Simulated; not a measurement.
# What a trial cell of ReP4Au3 relaxes into

All numbers below come from DFT PBE, scalar-relativistic, plane waves, PAW. Cutoff 420 eV, Gaussian smearing, Γ-centred meshes. Cell and atoms relax first on a coarse mesh, the cell is then made exact in the group found at 0.06 to 0.08 Å, and last on a converged mesh; the steps can't lower the symmetry of their start. No spin polarisation.

A trial structure of ReP4Au3 was built thus: species swapped into a database cell of Mn4Sb3As (P-6m2, No. 187), with P on the Mn sites, Au on the Sb sites and Re on the As sites. The dimensions are guesses.

```yaml
crystal:
  lattice:
    - [3.97810, 0.00000, 0.00000]
    - [-1.98905, 3.44514, 0.00000]
    - [0.00000, 0.00000, 11.50968]
  atoms:
    - { symbol: Re, position: [0.00000, 0.00000, 0.00000] }
    - { symbol: P, position: [0.33333, 0.66667, 0.11686] }
    - { symbol: P, position: [0.33333, 0.66667, 0.62798] }
    - { symbol: P, position: [0.33333, 0.66667, 0.37202] }
    - { symbol: P, position: [0.33333, 0.66667, 0.88314] }
    - { symbol: Au, position: [0.00000, 0.00000, 0.50000] }
    - { symbol: Au, position: [0.66667, 0.33333, 0.24650] }
    - { symbol: Au, position: [0.66667, 0.33333, 0.75350] }
```

Formation energies are uncorrected and refer to the elements' standard structures at the same level. The references include black phosphorus.

Question: Where does the relaxation end?

Answer: The symmetry stays P-6m2 (No. 187). The volume per atom shrinks by 14.1 %, from 19.7 to 16.9 Å³. The shortest distance goes from 2.66 Å (Re–P) to 2.43 Å (Re–P). The ratio c/a of the conventional cell changes by a factor of 1.64. Conventional cell: a = 3.208 Å, c = 15.194 Å. Re has 6 P at 2.43 Å; around P on its first site lie 3 Re at 2.43 Å and 3 Au at 2.98 Å; around P on its second site lie 6 Au at 2.57–2.66 Å; Au on a site of symmetry -6m2 has 6 P at 2.66 Å and 6 Au at 3.21 Å; Au on a site of symmetry 3m is surrounded by 3 P at 2.57 Å, 3 P at 2.98 Å and 6 Au at 3.21 Å.

```cif
data_structure
_symmetry_space_group_name_H-M 'P-6m2'
_symmetry_Int_Tables_number 187
_cell_length_a 3.2083
_cell_length_b 3.2083
_cell_length_c 15.1943
_cell_angle_alpha 90.000
_cell_angle_beta 90.000
_cell_angle_gamma 120.000
_cell_volume 135.45
loop_
_atom_site_label
_atom_site_type_symbol
_atom_site_symmetry_multiplicity
_atom_site_Wyckoff_symbol
_atom_site_fract_x
_atom_site_fract_y
_atom_site_fract_z
_atom_site_occupancy
Re1 Re 1 a 0.00000 0.00000 0.00000 1
P1 P 2 h 0.33333 0.66667 0.10326 1
P2 P 2 h 0.33333 0.66667 0.62541 1
Au1 Au 1 b 0.00000 0.00000 0.50000 1
Au2 Au 2 i 0.66667 0.33333 0.25723 1
```

Question: How does it come out in energy, and is it a metal?

Answer: The energy over the elements is +0.17 eV/atom and the gap on the 12×12×2 mesh of the 8-atom cell is 0 eV (a metal).

A positive value: parting into the elements would lower its energy.

The last run used Gaussian smearing of 0.10 eV. Spin–orbit coupling, which can matter for Au and Re, is left out. The reference form of P is held partly by dispersion forces, which this level lacks. A structure relaxed within its symmetry needn't be a true minimum. Another cell of the same search, in P-43m, lies 118 meV/atom lower, so this cell isn't the stable form at this level.

Wall time of the runs with 8 atoms in the input, where recorded: PBE single point, 5.1 s; PBE cell relaxation (3 runs), 23 to 41 s each. They ran on one thread of AMD EPYC 9R45 (Zen 5). Launch command: `dft run input.yaml --threads 1 --pin off --max-ram 2560MiB --backend cpu --events-out ev --progress --plain --runs-dir out`. Each time covers all that its run computed. The hosts were shared with other jobs. The program was a development build.
